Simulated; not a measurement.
How the vibrations of Ga₂SbP change with volume

Level of theory: DFT PBEsol, scalar-relativistic, plane waves, PAW. Cutoff 420 eV, 12×12×6 k-points (Γ-centred), Fermi-Dirac smearing of 0.15 eV. No spin polarisation. Phonons by linear response, acoustic sum rule imposed.

Relaxed structure:
```cif
data_structure
_symmetry_space_group_name_H-M 'P 1'
_symmetry_Int_Tables_number 1
_cell_length_a 4.0665
_cell_length_b 4.0665
_cell_length_c 6.7438
_cell_angle_alpha 90.000
_cell_angle_beta 90.000
_cell_angle_gamma 120.000
_cell_volume 96.58
loop_
_atom_site_label
_atom_site_type_symbol
_atom_site_fract_x
_atom_site_fract_y
_atom_site_fract_z
_atom_site_occupancy
Ga1 Ga 0.00000 0.00000 0.52477 1
Ga2 Ga 0.66667 0.33333 0.97781 1
Sb1 Sb 0.66667 0.33333 0.37067 1
P1 P 0.00000 0.00000 0.87475 1
```

The cell was built by swapping an element in a database structure (itself possibly hypothetical) and relaxing; it need not be the stable form of this composition. In a metal, frequencies depend on the k mesh and the smearing, soft modes most. Spin–orbit coupling is left out, which matters for heavy elements. A semilocal functional can close a gap that the real compound has.

Cells at 0.98 and 1.02 times the equilibrium volume were relaxed in shape and atoms as far as symmetry leaves them free; γ = −d ln ν / d ln V, modes matched by rank.

(1) Give the optical frequencies at Γ (cm⁻¹) at the three volumes and the mode Grüneisen parameters.

(2) What pressures hold the two strained cells, and what bulk modulus follows?

## Answers

(1)
```
0.98 V    V  1.02 V      γ  degeneracy
    47   50      52  -2.47           2
   193  190     187   0.78           1
   212  206     200   1.51           1
   234  229     224   1.09           2
   309  300     291   1.55           2
   348  340     332   1.21           1
```

(2) 1.32 GPa at 0.98 V and -1.18 GPa at 1.02 V, so B = −dP/d ln V ≈ 62 GPa.

Wall time of the runs, where recorded: PBEsol cell relaxation (4 atoms), 36 s; PBEsol fixed-volume relaxation (2 runs, 4 atoms), 42 to 47 s each; PBEsol phonon run (3 runs), 2.5 to 2.7 min each. They ran on 2 threads of Intel Xeon 6975P-C (Granite Rapids). Launch command: `dft run input.yaml --threads 2 --pin off --max-ram 7168MiB --backend cpu --events-out ev --progress --plain --runs-dir out`. This isn't a like-for-like benchmark. The hosts were shared, and the program was a development build.
